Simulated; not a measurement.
An input:

```yaml
crystal:
  lattice:
    - [-2.5739162134, 2.5739162134, 2.5739162134]
    - [2.5739162134, -2.5739162134, 2.5739162134]
    - [2.5739162134, 2.5739162134, -2.5739162134]
  atoms:
    - { symbol: Rb, position: [0.0, 0.0, 0.0] }
hamiltonian:
  xc: lda
  pseudopotentials:
    kind: paw
    paw:
      Rb: "pseudopotentials/Rb.paw"
basis:
  ecutwfc: 420
  fft_grid_basis: typed
kpoints:
  mp_grid: { grid: [14, 14, 14], shift: [0, 0, 0] }
magnetization:
  spin_polarized: false
scf:
  occupations: { method: fermi_dirac, width: 0.1 }
output:
  stress: true
```

and its output:

```
Warning: the record states the generating functional pbe (its physics header spells it `PBE`), which answers neither for hamiltonian.xc's functional nor for the lda family's — results may be inconsistent (PPs are generated against a specific XC)
Engine: dft, x86_64-unknown-linux-gnu
Pseudopotentials: kind: paw
Pseudopotential: Rb, paw, valence charge 9, recommended cutoff 420 eV (normal) 
Functional definition: SPW92
  exchange = slater_x
  correlation = pw_c
Crystal: 1 atoms, lattice volume = 68.209 Å³
Basis set: ecut = 420 eV, 1289 PW (Γ)
Bands: 9, of which v1, the nominal top of the filled ones, is band 5 counted from 1 (4 counted from 0)
Symmetry: 48 space group operations
Space group: Im-3m (ITA 229), of the structure as read, at distance tolerance 4.1e-5 Å
k-points: 104 of 2744
Non-local potential: Rb, projectors of the file, l = 0: 3, l = 1: 2, l = 2: 2
PAW form: soft (Blöchl's): semilocal exchange-correlation on the pseudo side does not see the compensation charge
PAW frozen core: Rb, regenerated for the run's functional, and the local potential with it (the file was generated under x = pbe(κ = 0.804, μ = 0.2195149727645171), c = pbe(β = 0.06672455060314922))
PAW one-centre angular grid: Rb, 110 points (default); XC on 64 Gauss nodes
Initial density: superposition of atomic densities (neutral atoms: chi_scale 0, normalization atom), corrected by the library's trained network
Initial wavefunctions: pseudopotential atomic-orbital guess
Functional: x = slater, c = lda
SCF iter   1: F=—  HF=-3170.755567 eV  |F-HF|=—  |Δ(HF+E_count)|=         —  Δρ=2.98e-3  dr2=2.30e-3  ethr=1.77e-3  ⟨swp⟩=6.6  Hψ=7781  notcnv=0
SCF iter   2: F=—  HF=-3170.755174 eV  |F-HF|=—  |Δ(HF+E_count)|=   3.93e-4  Δρ=1.53e-3  dr2=6.13e-4  ethr=2.56e-5  ⟨swp⟩=2.1  Hψ=2066  notcnv=0
SCF iter   3: F=—  HF=-3170.755096 eV  |F-HF|=—  |Δ(HF+E_count)|=   7.82e-5  Δρ=1.49e-4  dr2=1.72e-5  ethr=6.81e-6  ⟨swp⟩=2.2  Hψ=1441  notcnv=0
SCF iter   4: F=—  HF=-3170.755099 eV  |F-HF|=—  |Δ(HF+E_count)|=   2.73e-6  Δρ=4.67e-5  dr2=9.36e-7  ethr=1.91e-7  ⟨swp⟩=2.6  Hψ=1409  notcnv=0
iter 5 did not close the SCF: its close was put off for the readings that it lacked (scf_convergence_deferred on its scf_iter line)
SCF iter   5: F=-3170.755100 eV  HF=-3170.755100 eV  |F-HF|=9.42e-8  |Δ(HF+E_count)|=   9.62e-7  Δρ=1.41e-5  dr2=9.73e-8  ethr=1.04e-8  ⟨swp⟩=1.5  Hψ=993  notcnv=0
SCF iter   6: F=-3170.755100 eV  HF=-3170.755100 eV  |F-HF|=1.20e-9  |Δ(HF+E_count)|=   1.02e-7  Δρ=2.83e-6  dr2=6.55e-9  ethr=1.08e-9  ⟨swp⟩=3.0  Hψ=3310  notcnv=0
SCF 1 converged in 6 iterations: F = -3170.755100 eV  dr2 = 6.55e-9
SCF converged after 6 iterations
Free energy (F): -3170.755100 eV
Harris-Foulkes:  -3170.755100 eV  (|F-HF|=1.20e-9)
Internal energy: -3170.725870 eV  (E = F + TS)
E sigma→0 (E₀):  -3170.740485 eV
Entropy (-TS):   -0.029230 eV (-29.230 meV/atom)
Fermi energy:    3.085233 eV
--- Per-component energies (eV) ---
  E_band       = -107.549429
  E_kinetic    = 191.541349
  E_local      = -651.308567  (includes V_loc(G=0)·N_el)
  E_nonlocal   = 178.195854
  E_hartree    = 174.370655
  E_xc         = -127.828140
  E_vxc        = -134.766368  (∫ρ·V_xc dr)
  E_paw        = -2523.688212  (= ΣΔE_a)
  E_vpaw       = -39.951573  (= ΣTr[D̂ρ^β])
  E_aug_tail   = -0.000002  (compensation charges beyond the density's cutoff)
  E_ewald      = -412.280066
  E_core_change = 0.271259  (= ΣΔE_core)
  E_smearing   = -0.029230  (= −TS)
  E_closure    = -0.000000  (closes the sum)
  Σ components = -3170.755100   (vs F -3170.755100, Δ=0.00e0)
--- Stress (GPa, compression-positive) ---
        0.586475       0.000000      -0.000000
       -0.000000       0.586475       0.000000
       -0.000000       0.000000       0.586475
  P = ⅓ Tr σ = 0.5865 GPa (5.865 kbar)
```

A run of the calculation behind this took 0.6 s of wall time on 4 threads (processor not recorded). The program was a development build.
